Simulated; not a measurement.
Level of theory: DFT, PBE with spin–orbit coupling, two-component spinors; plane waves to 420 eV with PAW datasets, 6×6×4 k-mesh, Gaussian smearing of 0.05 eV; PAW files: the program's generated set soft_2.

A compound XSO has these computed properties.

| Item | Value |
| --- | --- |
| Space group | P4/nmm (No. 129) |
| Conventional cell | a = 3.977 Å, b = 3.977 Å, c = 6.782 Å, α = 90.00°, β = 90.00°, γ = 90.00° |
| Volume | 17.88 Å³/atom |
| Band gap | 1.00 eV |
| Smallest direct gap | 1.00 eV |
| Magnetic state | non-magnetic |
| Site spin moments | none |
| f electrons (orthogonalised atomic orbitals) | X 0.68 |
| Bulk modulus (Birch–Murnaghan) | 134 GPa |
| Pressure derivative B0′ | 4.9 |

Sites: X on 2c, O on 2a, S on 2c.

Problem. Which element is X?
A. Th
B. Ac
C. Pa
D. Ra

Solution. A. X is Th, so the compound is ThSO.

The start was a prototype's sites filled with these elements; the Crystallography Open Database holds the compound in this structure.

Kohn–Sham gaps of semilocal functionals lie under measured ones, often by a third or more.

Time and hardware: 6 of the runs behind this (inputs of 6 atoms) needed 65 to 98 s of wall time each (median 91 s), on 8 threads (processor not recorded). The program was a development build.
